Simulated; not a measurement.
# CaF$_{2}$ (P-3m1) at 2 levels of theory

One geometry, relaxed with PBE+D3(BJ); plane waves with PAW potentials, scalar-relativistic. No spin polarisation. Gaps are the least over mesh and band path; pressure is positive in compression.

```cif
data_structure
_symmetry_space_group_name_H-M 'P 1'
_symmetry_Int_Tables_number 1
_cell_length_a 3.5855
_cell_length_b 3.5855
_cell_length_c 4.3061
_cell_angle_alpha 90.000
_cell_angle_beta 90.000
_cell_angle_gamma 120.000
_cell_volume 47.94
loop_
_atom_site_label
_atom_site_type_symbol
_atom_site_fract_x
_atom_site_fract_y
_atom_site_fract_z
_atom_site_occupancy
Ca1 Ca 0.00000 0.00000 0.00000 1
F1 F 0.33333 0.66667 0.77661 1
F2 F 0.66667 0.33333 0.22339 1
```

| level | cutoff (eV) | k mesh | gap (eV) | pressure (GPa) |
| --- | --- | --- | --- | --- |
| PBE+D3(BJ) | 420 | 6×6×6 | 6.59 | 0.0 |

Q: What comes out on the same cell with r2SCAN?

A:
| level | cutoff (eV) | k mesh | gap (eV) | pressure (GPa) |
| --- | --- | --- | --- | --- |
| r2SCAN | 500 | 6×6×6 | 7.26 | -0.9 |

It was reached by relaxing an invented guess, and it needn't be the stable form of this composition.

Wall-clock times with 3 atoms in the input, where recorded: PBE+D3(BJ) cell relaxation, 10 s; PBE+D3(BJ) single point, 26 s; r2SCAN single point, 28 s. They ran on one thread of AMD EPYC 7R43 (Zen 3). Each time covers all that its run computed. The hosts were shared, so the times are rough. The program was a development build.
